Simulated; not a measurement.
## Ba2HN, a strained cell with displaced atoms

```
N Ba H
1.0
     4.07561    0.00439    0.02724
    -2.03401    3.36717   -0.06803
     0.04368   -2.35284    6.57323
N Ba H
1 2 1
Direct
  0.53436 0.03023 0.51195
  0.19232 0.42162 0.72862
  0.77084 0.52013 0.28809
  0.02588 0.97769 0.99311
```

The numbers come from plane-wave PAW DFT: PBE, no spin polarisation, 420 eV, 5×6×3 (shifted by 0.5, 0, 0.5 steps) k points, fermi-dirac occupations (width 0.1 eV). Nothing was relaxed.

- Stress: The pressure is 3.9 GPa (compression positive), so with the atoms held at these fractions the cell would first expand; the forces are large, so a full relaxation may end otherwise. The principal stresses 2.2, 3.1, 6.5 GPa differ, so its shape would change too.
- Electronic structure: The gap on the k mesh is 0.99 eV; the mesh may miss the band edges, so the true gap of this level can be smaller.
- Formation energy: -0.46 eV an atom against the elements' usual phases (free molecules for gases, crystals otherwise, with no correction for O₂ or N₂), so it is bound against them; other compounds may still compete. Relaxing would lower it.
- Forces: The largest is on Ba2: 0.81 eV/Å, components (0.29, 0.30, 0.69). It makes 152° with the line to a nearest neighbour, N1 at 2.50 Å, pointing away from it.
- Charges: Bader charges in e: Ba +1.24, H -0.74, N -1.74. In the mean Ba gives up most and N takes most.

Origin: a strained cell with displaced atoms, so it need not be a known compound. Caveats: an odd or shifted mesh can miss the band edges, so this level's true gap may be smaller.

The run behind this (4 atoms in its input) took 24 s (wall time) on 2 threads (processor not recorded). The program was a development build.
